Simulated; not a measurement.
This trial cell of SiSn2 was written down by chemical analogy (P-3m1, No. 164). Its size is a guess.

```cif
data_structure
_symmetry_space_group_name_H-M 'P-3m1'
_symmetry_Int_Tables_number 164
_cell_length_a 4.3500
_cell_length_b 4.3500
_cell_length_c 21.3000
_cell_angle_alpha 90.000
_cell_angle_beta 90.000
_cell_angle_gamma 120.000
_cell_volume 349.05
loop_
_atom_site_label
_atom_site_type_symbol
_atom_site_symmetry_multiplicity
_atom_site_Wyckoff_symbol
_atom_site_fract_x
_atom_site_fract_y
_atom_site_fract_z
_atom_site_occupancy
Si1 Si 2 d 0.66667 0.33333 0.10417 1
Si2 Si 2 c 0.00000 0.00000 0.06250 1
Sn1 Sn 2 d 0.66667 0.33333 0.22917 1
Sn2 Sn 2 d 0.33333 0.66667 0.39583 1
Sn3 Sn 2 d 0.33333 0.66667 0.27083 1
Sn4 Sn 2 c 0.00000 0.00000 0.43750 1
```

These are results of DFT PBE, scalar-relativistic, plane waves, PAW, not measurements. Cutoff 420 eV, Gaussian smearing, Γ-centred meshes. Cell and atoms relax first on a coarse mesh, the cell is then made exact in the group found at 0.06 to 0.08 Å, and last on a converged mesh; the steps can't lower the symmetry of their start. No spin polarisation.

A guess keeps its type if space group and coordination stay and the shape of the cell changes little (axis ratios within about 15 %, angles within 6°); the volume may change.

Task: Will the relaxed cell still be of the starting type?

Result: It keeps its type. The symmetry stays P-3m1 (No. 164). The volume per atom grows by 6.1 %, from 29.1 to 30.9 Å³. The shortest distance goes from 2.66 Å (Si–Sn, Si–Si and Sn–Sn) to 2.37 Å (Si–Si). The ratio c/a of the conventional cell changes by a factor of 1.01. Counting neighbours within 15 % of an atom's shortest distance, the start has Si 4, Sn 4 and the end Si 4, Sn 4.

The last run used a 12×12×2 mesh (in the run's order of axes) for its 12-atom cell and Gaussian smearing of 0.10 eV. A later test with randomly moved atoms came back to the same energy, though modes that don't fit the test's cell weren't probed. Another cell of the same search, in P-3m1, lies 77 meV/atom lower, so this cell isn't the stable form at this level.

Run times: 3 of the runs behind this (PBE cell relaxation; inputs of 6 to 12 atoms) took 43 s to 5.1 min of wall time each, on one thread of Intel Xeon Platinum 8488C (Sapphire Rapids). Launch command: `dft run input.yaml --threads 1 --pin off --max-ram 2560MiB --backend cpu --events-out ev --progress --plain --runs-dir out`. The hosts were shared, so the times are rough. The program was a development build.
